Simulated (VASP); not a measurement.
The system is HgSe.

```
CELL_PARAMETERS angstrom
3.72724 0.00000 0.00000
-1.86362 3.22789 0.00000
0.00000 0.00000 6.07541
ATOMIC_POSITIONS crystal
Hg 0.00000 0.00000 0.00000
Hg 0.00000 0.00000 0.50000
Se 0.33333 0.66667 0.25000
Se 0.66667 0.33333 0.75000
```

The cell was built by a generator and needn't be a form met in nature.

```yaml
Program: VASP 6.6.1
Task: relaxation of cell and atoms
Functional: PBE
Potentials_or_basis: VASP PAW PBE potentials, release 64 (Hg, Se)
Cutoff: 600 eV
k_mesh: 12 × 12 × 4
Occupations: fermi-dirac, width 0.02 eV
Spin: no spin polarisation
```

At the start: pressure 40.3 GPa; volume 18.27 Å³/atom.

Problem. Where does the relaxation end?

Solution. Over 8 steps the energy falls by 626.1 meV/atom and the volume is 25.00 Å³/atom (+36.8 %); space group P6_3/mmc (No. 194, to 0.05 Å).

The path:
```csv
step,energy change (eV),largest force (eV/Å),pressure (GPa),volume (Å³)
1,0.0000,0.0000,40.31,73.09
2,-1.4663,0.0000,-7.33,133.26
3,-2.5005,0.0000,-0.26,100.68
4,-2.5008,0.0000,0.08,100.07
5,-2.5024,0.0000,0.09,100.00
6,-2.5043,0.0000,0.12,99.82
7,-2.5043,0.0000,-0.08,100.18
8,-2.5044,0.0000,0.01,100.02
```

Final structure:
```
Hg Se
1.0
     4.08181    0.00000    0.00000
    -2.04091    3.53495    0.00000
     0.00000    0.00000    6.93152
Hg Se
2 2
Direct
  0.00000 0.00000 0.00000
  0.00000 0.00000 0.50000
  0.33333 0.66667 0.25000
  0.66667 0.33333 0.75000
```

Caveat: the volume moved by over 15 % at a fixed basis, so the end points are rough.

The PBE cell relaxation behind this (4 atoms in its input) needed 5.2 min of wall time on one MPI rank of Intel Xeon 6975P-C (Granite Rapids). Launch command: `mpirun -np 1 vasp_std > vasp.out`. The host was shared with other jobs, which can slow a run.
